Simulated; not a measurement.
**Relaxing BeMoBr2**

Theory: DFT PBE, scalar-relativistic, plane waves, PAW. Cutoff 420 eV, Γ-centred k mesh, Gaussian smearing, collinear spin, first started from parallel moments.

The start puts BeMoBr2 on the sites of a reported NbSnS2 cell (P6_3/mmc, No. 194), with Mo in place of Nb, Be in place of Sn, Br in place of S, at a guessed volume.

```
CELL_PARAMETERS angstrom
3.27061 0.00000 0.00000
-1.63530 2.83243 0.00000
0.00000 0.00000 17.09100
ATOMIC_POSITIONS crystal
Be 0.00000 0.00000 0.00000
Be 0.00000 0.00000 0.50000
Mo 0.33333 0.66667 0.25000
Mo 0.66667 0.33333 0.75000
Br 0.00000 0.00000 0.16000
Br 0.00000 0.00000 0.66000
Br 0.00000 0.00000 0.34000
Br 0.00000 0.00000 0.84000
```

Cell and atoms relax at zero pressure; the relaxation can't lower the symmetry of the start. After a coarse first stage the cell is made exact in the group found at 0.06 Å.

Formation energies are uncorrected and refer to the elements' standard structures at the same level.

Problem. Which crystal results?

Solution. It keeps P6_3/mmc (No. 194). Conventional cell: a = 3.176 Å, c = 17.447 Å. Be is coordinated by 2 Br at 2.37 Å; Mo is coordinated by 6 Br at 2.70 Å and 6 Mo at 3.18 Å; Br has 1 Be at 2.37 Å and 3 Mo at 2.70 Å (next Br at 3.18 Å).

```cif
data_structure
_symmetry_space_group_name_H-M 'P6_3/mmc'
_symmetry_Int_Tables_number 194
_cell_length_a 3.1759
_cell_length_b 3.1759
_cell_length_c 17.4467
_cell_angle_alpha 90.000
_cell_angle_beta 90.000
_cell_angle_gamma 120.000
_cell_volume 152.40
loop_
_atom_site_label
_atom_site_type_symbol
_atom_site_symmetry_multiplicity
_atom_site_Wyckoff_symbol
_atom_site_fract_x
_atom_site_fract_y
_atom_site_fract_z
_atom_site_occupancy
Be1 Be 2 a 0.00000 0.00000 0.00000 1
Mo1 Mo 2 c 0.33333 0.66667 0.25000 1
Br1 Br 4 e 0.00000 0.00000 0.13608 1
```

Problem. What are its volume, energy, gap and moment?

Solution. The volume per atom is 19.05 Å³, the density is 5.77 g/cm³ and the energy over the elements is 0.72 eV/atom. The gap on the 12×12×4 mesh is 0 eV (a metal) and the net moment per atom is 0.00 μB. The largest site moment is 0.00 μB.

The final run used a 12×12×4 mesh on its 8-atom cell and 0.10 eV smearing. For metals, differences of a few meV/atom aren't resolved. A structure relaxed within its symmetry needn't be a true minimum. The steps took about 7 core-minutes in all.